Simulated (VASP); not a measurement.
## From an unnamed-code input to VASP: TlBr (zincblende)

Unnamed-code input

```yaml
crystal:
  lattice:
    - [0.0, 3.751149733, 3.751149733]
    - [3.751149733, 0.0, 3.751149733]
    - [3.751149733, 3.751149733, 0.0]
  atoms:
    - { symbol: Tl, position: [0.0, 0.0, 0.0] }
    - { symbol: Br, position: [0.25, 0.25, 0.25] }
kpoints:
  mp_grid: { grid: [6, 6, 6] }
hamiltonian:
  xc: lda
scf:
  occupations: { method: fermi_dirac, width: 0.02 }
relax:
  f_tol: 0.005
  cell: {}
```

Question: Which VASP files do the same job?

Answer: 

INCAR

```
IBRION = 2
PREC = Accurate
LWAVE = .FALSE.
LCHARG = .FALSE.
ENCUT = 600
SIGMA = 0.02
ISIF = 3
NBANDS = 17
EDIFF = 1E-7
EDIFFG = -5E-3
NSW = 40
GGA = CA
LREAL = .FALSE.
NELM = 120
LASPH = .TRUE.
ISMEAR = -1
```

KPOINTS

```
KPOINTS created by Atomic Simulation Environment
0
Gamma
6 6 6
0 0 0
```

POSCAR

```
Tl Br
 1.0000000000000000
     0.0000000000000000    3.7511497329783325    3.7511497329783325
     3.7511497329783325   -0.0000000000000000    3.7511497329783325
     3.7511497329783325    3.7511497329783325   -0.0000000000000000
 Tl  Br
   1   1
Cartesian
 -0.0000000000000000 -0.0000000000000000  0.0000000000000000
  1.8755748664891663  1.8755748664891663  1.8755748664891663
```

VASP ran with the recommended LDA PAW datasets (20 valence electrons in the cell). Other inputs would serve too.

```tsv
	unnamed code	VASP
relaxed cell vector lengths	5.057, 5.057, 5.057 Å	5.060, 5.060, 5.060 Å
relaxed cell volume	91.43 Å³	91.59 Å³
```

Datasets and cutoffs are each program's own. VASP's cell holds 20 valence electrons and the unnamed code's 20. LDA means the Perdew–Zunger form with relativistic exchange in VASP and the Perdew–Wang form in the unnamed code.

The LDA relaxation behind this (2 atoms in its input) took 11 s of wall time on one MPI rank of Intel Xeon 6975P-C. Launch command: `mpirun -np 1 vasp_std`. The host was shared, so the time is rough.
